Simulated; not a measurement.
In YbS (rock salt type) the Yb atom of the primitive cell, with all its periodic images, is moved by 0.06 Å along [111].

```
Yb S
1.0
     0.00000    2.84000    2.84000
     2.84000    0.00000    2.84000
     2.84000    2.84000    0.00000
Yb S
1 1
Direct
  0.00610 0.00610 0.00610
  0.50000 0.50000 0.50000
```

The calculation used PBE0, plane waves, PAW datasets (generated hard set) in a development build.

Cutoff 700 eV; exchange singularity: Wigner-Seitz; k-mesh 4×4×4 Γ-centred; Fermi–Dirac smearing of 0.05 eV; no spin polarisation; no spin–orbit coupling.

Question: What force results?

Answer: The force on it along the displacement is -0.2039 eV/Å, a force constant of 3.40 eV/Å².

```tsv
atom	Fx (eV/Å)	Fy (eV/Å)	Fz (eV/Å)
Yb1	-0.1177	-0.1177	-0.1177
S2	0.1176	0.1176	0.1176
```

The k-mesh is modest, so these values aren't fully converged in k. Potentials made with PBE were used with another functional.
